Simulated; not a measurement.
# LuH3 (BiF3 type): equation of state and elastic constants

The task here is to estimate one member of a computed series from the others.

Method: DFT PBEsol, scalar-relativistic, plane waves, PAW.

## Starting point

It takes space group Fm-3m (No. 225, cubic). The conventional cell has a = 4.938 Å, b = 4.938 Å, c = 4.938 Å, α = 90.00°, β = 90.00°, γ = 90.00°. Lu (site symmetry m-3m) is surrounded by 8 H at 2.14 Å. Around H (site symmetry m-3m) lie 8 H at 2.14 Å. H (site symmetry -43m) is surrounded by 4 Lu at 2.14 Å and 4 H at 2.14 Å.

Coordinates:

```xyz
4
Lattice="0.0000 2.4690 2.4690 2.4690 0.0000 2.4690 2.4690 2.4690 0.0000" Properties=species:S:1:pos:R:3 pbc="T T T"
Lu    0.0000    0.0000    0.0000
H     2.4690    2.4690    2.4690
H     1.2345    1.2345    1.2345
H     3.7035    3.7035    3.7035
```

An earlier run at PBEsol left this cell at 7.525 Å³/atom and -0.04 GPa (10×10×10 mesh).

Volume factors to run: 0.980, 1.020, 0.960, 1.040.

Set-up of the first run:

The input, input.yaml:

```yaml
crystal:
  lattice:
    - [0.0, 2.4524171811, 2.4524171811]
    - [2.4524171811, 0.0, 2.4524171811]
    - [2.4524171811, 2.4524171811, 0.0]
  atoms:
    - { symbol: Lu, position: [0.0, 0.0, 0.0] }
    - { symbol: H, position: [0.5, 0.5, 0.5] }
    - { symbol: H, position: [0.25, 0.25, 0.25] }
    - { symbol: H, position: [0.75, 0.75, 0.75] }
basis:
  ecutwfc: 420
  ecutrho_ratio: 4
kpoints:
  mp_grid: { grid: [10, 10, 10] }
hamiltonian:
  xc: pbesol
scf:
  occupations: { method: gaussian, width: 0.05 }
output:
  forces: true
  stress: true
  eigenvalues: true
```

The run is started by

```sh
$ dft run input.yaml --threads 4 --pin off --max-ram 4096MiB --backend cpu --events-out ev --progress --plain --runs-dir out
```

Steps of the session up to this table: Volume × 0.980; Scaling the volume by 1.020; At 0.960 of the relaxed volume; At 1.040 of the relaxed volume.

One table of the session follows, with a row left open; its other results are not shown here.

It belongs to the step «The fit». 

```
volume (Å³/atom)  energy (meV/atom)  pressure (GPa)
           7.224               4.34            4.86
           7.375               1.02            2.28
           7.525               0.00           -0.04
           7.676                  ?               ?
           7.826               3.98           -4.06
```

Q: Estimate the row for volume (Å³/atom) = 7.676 from the others.

Worked estimate for «energy (meV/atom)». A straight line through the neighbours (7.525, 0.00) and (7.826, 3.98) gives 0.00 + (3.98 − 0.00) × (7.676 − 7.525) / (7.826 − 7.525) = 2.00; a parabola fitted to 3 rows on both sides gives 0.99.

**Answer.** energy (meV/atom): 1.05; pressure (GPa): -2.15. In «energy (meV/atom)» the line misses by +0.95 and the parabola by -0.06.

Wall times with 4 atoms in the input, where recorded: PBEsol single point (5 runs), 0.84 to 2.5 s each; PBEsol elastic-constant run, 14 s. They ran on 4 threads (processor not recorded). This isn't a like-for-like benchmark. The program was a development build.
